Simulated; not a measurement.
**TiO₂: reading a single point**

```xyz
6
Lattice="4.7985 0.0000 0.0000 0.0000 4.7985 0.0000 0.0000 0.0000 2.7349" Properties=species:S:1:pos:R:3 pbc="T T T"
Ti    0.0000    0.0000    0.0000
Ti    2.3992    2.3992    1.3675
O     1.4395    1.4395    0.0000
O     0.9597    3.8388    1.3675
O     3.3589    3.3589    0.0000
O     3.8388    0.9597    1.3675
```

Method: PBEsol, no spin polarisation; PAW, plane waves to 420 eV, 6×6×9 Γ-centred mesh, fermi-dirac occupations (width 0.1 eV), atoms fixed.

Question: Give the Bader charges.

Answer: Bader charges in e: Ti +2.22, O -1.11. In the mean Ti gives up most and O takes most.

Question: What do density and ELF say about some of the short contacts?

Answer: Ti–O at 1.93 Å: least valence density 0.77 e/Å³ and ELF 0.22 there. Both are smooth PAW fields, read partly inside the augmentation spheres.

Question: Is there a gap, and of what kind?

Answer: The gap is 1.66 eV, indirect (the least direct gap found is 1.72 eV). A semilocal functional usually gives too small a gap.

Question: Which atom feels the largest force, and which way?

Answer: The largest is on O4 (and as large on other atoms): 0.62 eV/Å, components (-0.44, 0.44, 0.00). It makes 45° with the line to a nearest neighbour, Ti1 at 1.93 Å, pointing towards it.

Origin: a known structure type with other elements, at an estimated volume, so it need not be a known compound.

Run time: the run behind this (6 atoms in its input) took 46 s (wall time) on one thread (processor not recorded). Launch command: `dft run input.yaml --threads 1 --pin off --max-ram 2560MiB --backend cpu --events-out ev --progress --plain --runs-dir out`. The program was a development build.
